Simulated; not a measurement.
Structures of Rb$_{3}$S$_{2}$: which is lowest?

Plane-wave DFT with scalar-relativistic PAW potentials, cutoff 420 eV, Γ-centred meshes chosen by cell and gap, Gaussian smearing with energies taken to zero width. Every cell was relaxed (cell and atoms) in a run of its own, within the symmetry of its start. Functional: PBE.

Relaxed structures (starts from databases or built by putting these elements on another compound's sites):
A. R32, 5 atoms in the computed cell, a = 8.032 Å, c = 12.207 Å; sites (symmetry × multiplicity) Rb .2 × 9, S 3. × 6; start: built
B. R-3m, 5 atoms in the computed cell, a = 5.497 Å, c = 19.721 Å; sites (symmetry × multiplicity) Rb -3m × 3 + 3m × 6, S 3m × 6; start: built

Question: Rank them by energy. Could pressure change the order?

Answer:
```tsv
structure	group	E − E(lowest) (meV/atom)	V (Å³/atom)	gap on mesh (eV)
B	R-3m	0.0	34.41	0.00
A	R32	18.2	45.46	0.00
```

B is lowest, 18 meV/atom under A. The lowest is also the densest of these, so pressure wouldn't bring one of the others in at first order. Other structures may lie lower than all of these, and vibrations aren't counted.

Spin polarisation was left out, and a magnetic state may lie lower.

Timing: of two timed runs behind this (PBE cell relaxation; inputs of 5 atoms), the shorter took 41 s of wall time and the longer 79 s, on one thread of Intel Xeon 6975P-C (Granite Rapids). The hosts were shared, so the times are rough. The program was a development build.
